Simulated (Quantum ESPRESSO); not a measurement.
# TiP: equation of state with PBE

Crystal: TiP.

```
Ti P
1.0
     0.00000    2.77530    2.77530
     2.77530    0.00000    2.77530
     2.77530    2.77530    0.00000
Ti P
1 1
Direct
  0.50000 0.50000 0.50000
  0.25000 0.25000 0.25000
```

The cell was built by a generator and needn't be a form met in nature.

```
Program             : Quantum ESPRESSO 7.5
Task                : equation of state
Functional          : PBE
Potentials or basis : SSSP 1.3 efficiency PBE
Cutoff              : 748 eV
Density cutoff      : 5987 eV
k mesh              : 8 × 8 × 8
Occupations         : fermi-dirac, width 0.05 eV
Spin                : no spin polarisation
Mixing beta         : 0.5
Most SCF iterations : 120
SCF threshold       : 4e-10 Ry
```

```
Equilibrium volume                      : 21.39 Å³/atom
Bulk modulus                            : 87 GPa
Pressure derivative of the bulk modulus : 3.9
```

Energy against volume, from the lowest point:
```csv
volume (Å³/atom),energy (meV/atom)
20.094,23.51
20.521,10.19
20.949,2.53
21.376,0.00
21.804,2.12
22.231,8.45
22.659,18.61
```

All runs of the series together: 4.3 min on 1 thread of AMD EPYC (Zen 3) (shared host).
